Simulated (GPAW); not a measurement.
# GaF (F-43m) in GPAW: convergence with bands over the usual count

Aim: find how far bands over the usual count must go before the results for GaF settle, at LDA. This setting moves, with any that are tied to it; all else stays.

Program: GPAW 26.7.0. These are calculated values, not measurements. Logs are shortened: lines on timing, memory, paths and dates and some standing lists are left out, and cuts for length are marked. The log counts tension as positive stress, the text compression.

## (1) The structure

The structure is cubic, space group F-43m (No. 216). The conventional cell has a = 5.154 Å, b = 5.154 Å, c = 5.154 Å, α = 90.00°, β = 90.00°, γ = 90.00°. Ga (site symmetry -43m) is surrounded by 4 F at 2.23 Å. Around F (site symmetry -43m) lie 4 Ga at 2.23 Å.

The cell was built by a generator and needn't be a form met in nature.

## (2) With bands over the usual count 0.72

Contents of run.py:

```python
from ase.dft.bandgap import bandgap
from ase.io import read, write
from ase.units import GPa
from gpaw import GPAW, PW

atoms = read('GaF.xyz')

calc = GPAW(mode=PW(800),
            xc='LDA',
            kpts={'size': (9, 9, 9), 'gamma': True},
            occupations={'name': 'fermi-dirac', 'width': 0.05},
            nbands=9,
            convergence={'density': 1e-05, 'energy': 1e-05},
            maxiter=100,
            txt='gpaw.txt')
atoms.calc = calc
energy = atoms.get_potential_energy()
forces = atoms.get_forces()
stress = atoms.get_stress()
calc.write('gs.gpw')
write('result.traj', atoms)
print(f'Energy: {energy:.6f} eV')
print('Forces (eV/A):')
print(forces.round(4))
print('Stress (GPa):', (stress / GPa).round(3))
print('Fermi level:', round(calc.get_fermi_level(), 4), 'eV')
print(f'Gap: {bandgap(calc)[0]:.4f} eV, direct: {bandgap(calc, direct=True)[0]:.4f} eV')
```

Contents of GaF.xyz:

```xyz
2
Lattice="0.0000000000 2.5769602800 2.5769602800 2.5769602800 0.0000000000 2.5769602800 2.5769602800 2.5769602800 0.0000000000" Properties=species:S:1:pos:R:3 pbc="T T T"
Ga     1.2884801400      1.2884801400      1.2884801400
F      0.0000000000      0.0000000000      0.0000000000
```

Potentials or basis: the program's PAW data sets (release 1.2.1) made for this functional, pw.

Run with:

```sh
$ OMP_NUM_THREADS=1 python run.py
```

It took 8.8 s on 1 thread of Arm Neoverse V2, shared host; peak memory 0.15 GiB.

What came out:

```yaml
Free_energy: -8.3667 eV
Pressure: 6.7 GPa
Band_gap_on_the_k_mesh: 0.98 eV, direct
```

## (3) With bands over the usual count 0.8

Changes to run.py since step 2:

```diff
@@ -11,3 +11,3 @@
             occupations={'name': 'fermi-dirac', 'width': 0.05},
-            nbands=9,
+            nbands=10,
             convergence={'density': 1e-05, 'energy': 1e-05},
```

GaF.xyz is that of step 2.

Potentials or basis: the program's PAW data sets (release 1.2.1) made for this functional, pw.

Run with:

```sh
$ OMP_NUM_THREADS=1 python run.py
```

Run time: 9.5 s. Hardware: 1 thread of Arm Neoverse V2, shared host; peak memory 0.15 GiB.

The run converged. Its results:

| Item | Value |
| --- | --- |
| Free energy | -8.3667 eV |
| Pressure | 6.7 GPa |
| Band gap on the k mesh | 0.98 eV, direct |

## (4) With bands over the usual count 0.9

Changes to run.py since step 3:

```diff
@@ -11,3 +11,3 @@
             occupations={'name': 'fermi-dirac', 'width': 0.05},
-            nbands=10,
+            nbands=12,
             convergence={'density': 1e-05, 'energy': 1e-05},
```

GaF.xyz is that of step 3.

Run with:

```sh
$ OMP_NUM_THREADS=1 python run.py
```

It took 11 s on 1 thread of Arm Neoverse V2, shared host; peak memory 0.16 GiB.

The run converged. Its results:

```yaml
Free_energy: -8.3667 eV
Pressure: 6.7 GPa
Band_gap_on_the_k_mesh: 0.98 eV, direct
```

## (5) With bands over the usual count 1

Changes to run.py since step 4:

```diff
@@ -11,3 +11,3 @@
             occupations={'name': 'fermi-dirac', 'width': 0.05},
-            nbands=12,
+            nbands=13,
             convergence={'density': 1e-05, 'energy': 1e-05},
```

GaF.xyz is that of step 4.

Run with:

```sh
$ OMP_NUM_THREADS=1 python run.py
```

Run time: 12 s. Hardware: 1 thread of Arm Neoverse V2, shared host; peak memory 0.16 GiB.

Results (log left out):

```yaml
Free_energy: -8.3667 eV
Pressure: 6.7 GPa
Band_gap_on_the_k_mesh: 0.98 eV, direct
```

## (6) With bands over the usual count 1.3

Changes to run.py since step 5:

```diff
@@ -11,3 +11,3 @@
             occupations={'name': 'fermi-dirac', 'width': 0.05},
-            nbands=13,
+            nbands=16,
             convergence={'density': 1e-05, 'energy': 1e-05},
```

GaF.xyz is that of step 5.

Potentials or basis: the program's PAW data sets (release 1.2.1) made for this functional, pw.

Run with:

```sh
$ OMP_NUM_THREADS=1 python run.py
```

Wall time 14 s (1 thread of Arm Neoverse V2, shared host); peak memory 0.16 GiB.

The run converged. Its results:

| Item | Value |
| --- | --- |
| Free energy | -8.3667 eV |
| Pressure | 6.7 GPa |
| Band gap on the k mesh | 0.98 eV, direct |

## (7) With bands over the usual count 1.7

Changes to run.py since step 6:

```diff
@@ -11,3 +11,3 @@
             occupations={'name': 'fermi-dirac', 'width': 0.05},
-            nbands=16,
+            nbands=21,
             convergence={'density': 1e-05, 'energy': 1e-05},
```

GaF.xyz is that of step 6.

Run with:

```sh
$ OMP_NUM_THREADS=1 python run.py
```

It took 19 s on 1 thread of Arm Neoverse V2, shared host; peak memory 0.16 GiB.

It converged, with:

```
Free energy            : -8.3667 eV
Pressure               : 6.7 GPa
Band gap on the k mesh : 0.98 eV, direct
```

## (8) With bands over the usual count 2.5

Changes to run.py since step 7:

```diff
@@ -11,3 +11,3 @@
             occupations={'name': 'fermi-dirac', 'width': 0.05},
-            nbands=21,
+            nbands=31,
             convergence={'density': 1e-05, 'energy': 1e-05},
```

GaF.xyz is that of step 7.

Potentials or basis: the program's PAW data sets (release 1.2.1) made for this functional, pw.

Run with:

```sh
$ OMP_NUM_THREADS=1 python run.py
```

gpaw.txt:

```text
__  _  _
 | _ |_)|_||  |
 |__||  | ||/\| - 26.7.0

Input parameters:
  mode=PW(ecut=800.0),
  convergence={'density': 1e-05, 'energy': 1e-05},
  kpts=MonkhorstPack(size=(9, 9, 9), gamma=True),
  maxiter=100,
  nbands=31,
  occupations=Occupations(name='fermi-dirac', width=0.05),
  xc=XC(name='LDA')

Diagonalizing LCAO Hamiltonian
Converting LCAO to pw mode

           Ga

       F

Atoms  # Å, Bohr magnetons
|   | symbol |        x |        y |        z |    initial magnetic moments |
|---|--------|----------|----------|----------|-----------------------------|
| 0 |     Ga | 1.288480 | 1.288480 | 1.288480 | ( 0.0000,  0.0000,  0.0000) |
| 1 |      F | 0.000000 | 0.000000 | 0.000000 | ( 0.0000,  0.0000,  0.0000) |

Unit cell  # Å
| periodic |        x |        y |        z |  lengths |    angles |
|----------|----------|----------|----------|----------|-----------|
|      yes | 0.000000 | 2.576960 | 2.576960 | 3.644372 | 60.000000 |
|      yes | 2.576960 | 0.000000 | 2.576960 | 3.644372 | 60.000000 |
|      yes | 2.576960 | 2.576960 | 0.000000 | 3.644372 | 60.000000 |

Number of symmetries: 24
Symmetry operations  # r_c * U_cc + t_c -> r_c
|    | kind |            matrix            |
|----|------|------------------------------|
|  0 |  E   |  1, 0, 0,  0, 1, 0,  0, 0, 1 |
|  1 |  σ   |  1, 0, 0,  0, 0, 1,  0, 1, 0 |
|  2 |  σ   |  1, 0,-1,  0, 1,-1,  0, 0,-1 |
|  3 |  C3  |  1, 0,-1,  0, 0,-1,  0, 1,-1 |
|  4 |  C3  |  1,-1, 0,  0,-1, 1,  0,-1, 0 |
|  5 |  σ   |  1,-1, 0,  0,-1, 0,  0,-1, 1 |
|  6 |  σ   |  0, 1, 0,  1, 0, 0,  0, 0, 1 |
|  7 |  C3  |  0, 1, 0,  0, 0, 1,  1, 0, 0 |
|  8 |  C2  |  0, 1,-1,  1, 0,-1,  0, 0,-1 |
|  9 |  S4  |  0, 1,-1,  0, 0,-1,  1, 0,-1 |
| 10 |  C3  |  0, 0, 1,  1, 0, 0,  0, 1, 0 |
| 11 |  σ   |  0, 0, 1,  0, 1, 0,  1, 0, 0 |
| 12 |  S4  |  0, 0,-1,  1, 0,-1,  0, 1,-1 |
| 13 |  C3  |  0, 0,-1,  0, 1,-1,  1, 0,-1 |
| 14 |  S4  |  0,-1, 1,  1,-1, 0,  0,-1, 0 |
| 15 |  C2  |  0,-1, 1,  0,-1, 0,  1,-1, 0 |
| 16 |  C3  |  0,-1, 0,  1,-1, 0,  0,-1, 1 |
| 17 |  S4  |  0,-1, 0,  0,-1, 1,  1,-1, 0 |
| 18 |  S4  | -1, 1, 0, -1, 0, 1, -1, 0, 0 |
| 19 |  C3  | -1, 1, 0, -1, 0, 0, -1, 0, 1 |
| 20 |  C3  | -1, 0, 1, -1, 1, 0, -1, 0, 0 |
| 21 |  S4  | -1, 0, 1, -1, 0, 0, -1, 1, 0 |
| 22 |  σ   | -1, 0, 0, -1, 1, 0, -1, 0, 1 |
| 23 |  C2  | -1, 0, 0, -1, 0, 1, -1, 1, 0 |

BZ-sampling:
  Number of BZ points: 729
  Number of IBZ points: 35

  Monkhorst-Pack size: [9, 9, 9]
  Monkhorst-Pack shift: [0, 0, 0]

K-points  # in reciprocal-cell coordinates
|     |                                coordinates |     weight |
|-----|--------------------------------------------|------------|
|   0 | (  0.00000000,   0.00000000,   0.00000000) | 0.00137174 |
|   1 | (  0.11111111,   0.11111111,   0.00000000) | 0.00823045 |
|   2 | (  0.11111111,   0.11111111,   0.11111111) | 0.01097394 |
|   3 | (  0.22222222,   0.11111111,   0.11111111) | 0.01646091 |
|   4 | (  0.22222222,   0.22222222,   0.00000000) | 0.00823045 |
|   5 | (  0.22222222,   0.22222222,   0.11111111) | 0.03292181 |
|   6 | (  0.22222222,   0.22222222,   0.22222222) | 0.01097394 |
|   7 | (  0.33333333,   0.22222222,   0.11111111) | 0.03292181 |
|   8 | (  0.33333333,   0.22222222,   0.22222222) | 0.03292181 |
|   9 | (  0.33333333,   0.33333333,  -0.33333333) | 0.01646091 |
| ... |                                            |            |
|  34 | (  0.44444444,   0.44444444,   0.44444444) | 0.01097394 |

Plane wave coefficients: 1807
Cutoff: 800.0 eV

Spin-components: 1 (collinear spins)
Bands:           31
Projectors:      10
Spin-degeneracy: 2
Datatype:        complex128

Parallelization:
  kpt:    1
  domain: 1
  band:   1

Density:
  Valence electrons: 10.0
  Components: 1
  Grid points: [24 24 24]
  Charge: 0.0  # |e|

Potential:
  Grid points: [24 24 24]

species:
  Ga:
    name:    Gallium
    Z:       31.0
    valence: 3
    core:    28
    charge:  0.0  # [|e|]
    compensation charges:
      type: gauss
      rc: 0.37  # [Å]
      lmax: 2
    cutoffs:
      filter: 2.06  # [Å]
      core: 4.17  # [Å]
    projectors
    | kind |    occ | energy [eV] | rcut [Å] |
    |------|--------|-------------|----------|
    |   4s |  2.000 |      -9.167 |    1.164 |
    |   4p |  1.000 |      -2.734 |    1.164 |
    |    s |        |      18.045 |    1.164 |
    |    p |        |      24.478 |    1.164 |
    |    d |        |       0.000 |    1.164 |

    Using partial waves for Ga as LCAO basis

  F:
    name:    Fluorine
    Z:       9.0
    valence: 7
    core:    2
    charge:  0.0  # [|e|]
    compensation charges:
      type: gauss
      rc: 0.20  # [Å]
      lmax: 2
    cutoffs:
      filter: 1.14  # [Å]
      core: 0.74  # [Å]
    projectors
    | kind |    occ | energy [eV] | rcut [Å] |
    |------|--------|-------------|----------|
    |   2s |  2.000 |     -29.647 |    0.635 |
    |   2p |  5.000 |     -11.293 |    0.635 |
    |    s |        |      -2.435 |    0.635 |
    |    p |        |      15.918 |    0.635 |
    |    d |        |       0.000 |    0.635 |

    Using partial waves for F as LCAO basis

Reference energy: -55507.014895  # eV

eigensolver:
  PPCG
  Converge bands: occupied
  niter=2

density mixing:
  MSR1-Mixer
  Pratt-step length: 0.05
  Maximum mixing coefficient: 0.75
  Old densities: 10
  SVD Regularization: 0.005
  Good broyden scale: 1.0
  Trust region scale: 1.0
  Backstep threshold: 4.0
  History deletion threshold: 6.0
  Fourier metric: weight=20.0, sigma=0.015

occupation numbers:
  Fermi-Dirac:
    width: 0.0500  # eV

poisson solver:
  ecut: 6400.0  # eV

xc functional:
  name: None

convergence criteria:
- Maximum integral of absolute [dens]ity change: 1e-05 electrons / valence electron
- Maximum [total energy] change in last 3 cyles: 1e-05 eV / valence electron
- Maximum integral of absolute [eigenst]ate change: 4e-08 eV^2 / valence electron
maximum number of iterations: 100

SCF iterations
|iter     | |      energy | eigst |  dens |
|---------|-|-------------|-------|-------|
|iter:   1| |   -9.010349 | -0.52 |       |
|iter:   2| |   -8.832455 | -2.60 | -1.01 |
|iter:   3| |   -8.382825 | -1.73 | -1.06 |
|iter:   4| |   -8.371566 | -3.34 | -1.57 |
|iter:   5| |   -8.366766 | -3.63 | -1.82 |
|iter:   6| |   -8.366743 | -6.34 | -2.91 |
|iter:   7| |   -8.366744c| -6.66 | -3.25 |
|iter:   8| |   -8.366744c| -8.17c| -4.16 |
|iter:   9| |   -8.366744c| -9.29c| -5.04c|

Converged in 9 steps
Energy contributions relative to reference atoms: (reference = -55507.014895)

Energy contributions:
  Kinetic:          18.936696
  Coulomb:         -17.455034
  Zero:              0.079401
  External:          0.000000
  Xc:               -9.927805
  Entropy:          -0.000003
  Spinorbit:         0.000000
  ----------------------------
  Free energy:      -8.366746
  Extrapolated:     -8.366744

dipole moment: (-18.765287, -18.765287, -18.765287)  # |e|*Ang

Fermi level: 3.821
Eigenvalues  # (at kpt = [0.000, 0.000, 0.000])
| band index |      eig [eV] | occ [0-2] |
|------------|---------------|-----------|
|          0 |       -20.702 |     2.000 |
|          1 |        -2.273 |     2.000 |
|          2 |        -2.273 |     2.000 |
|          3 |        -2.273 |     2.000 |
|          4 |        -2.069 |     2.000 |
|          5 |         9.918 |     0.000 |
|          6 |         9.918 |     0.000 |
|          7 |         9.918 |     0.000 |
|          8 |        14.412 |     0.000 |
|          9 |        17.016 |     0.000 |
|         10 |        17.016 |     0.000 |
|         11 |        17.016 |     0.000 |
|         12 |        18.159 |     0.000 |
|        ... |               |           |
|         30 |        47.035 |     0.000 |

Gap: 0.975 eV
Transition (v -> c):
  (s=0, k=29, n=4, [0.44, 0.44, -0.11]) -> (s=0, k=29, n=5, [0.44, 0.44, -0.11])
No difference between direct/indirect transitions

Forces  # eV/Ang
|        x |        y |        z |
|----------|----------|----------|
|  0.00000 |  0.00000 | -0.00000 |  # Ga   0
| -0.00000 | -0.00000 | -0.00000 |  # F    1

Stress tensor  # eV/Ang^3
|         x |         y |         z |
|-----------|-----------|-----------|
| -0.042027 | -0.000000 |  0.000000 |
| -0.000000 | -0.042027 | -0.000000 |
|  0.000000 | -0.000000 | -0.042027 |

# Writing to gs.gpw (mode='')
```

Run time: 29 s. Hardware: 1 thread of Arm Neoverse V2, shared host; peak memory 0.18 GiB.

What came out:

| Quantity | Value |
| --- | --- |
| Free energy | -8.3667 eV |
| Pressure | 6.7 GPa |
| Band gap on the k mesh | 0.98 eV, direct |

## (9) Summary

```
bands over the usual count  energy less the tightest run, at zero smearing (meV/atom)  SCF cycles  CPU time (s)  peak memory (GiB)
                      0.72                                                       0.00           9           8.8               0.15
                       0.8                                                       0.00           9           9.5               0.15
                       0.9                                                       0.00           9            11               0.16
                         1                                                       0.00           9            12               0.16
                       1.3                                                       0.00           9            14               0.16
                       1.7                                                       0.00           9            19               0.16
                       2.5                                                       0.00           9            29               0.18
```

Against the tightest run, the energy stays within 1 meV/atom from 0.72 on. The tightest run that finished is the yardstick and may itself not be fully converged.

Caveats: an odd mesh through Γ misses points on the zone boundary, where band edges often lie.
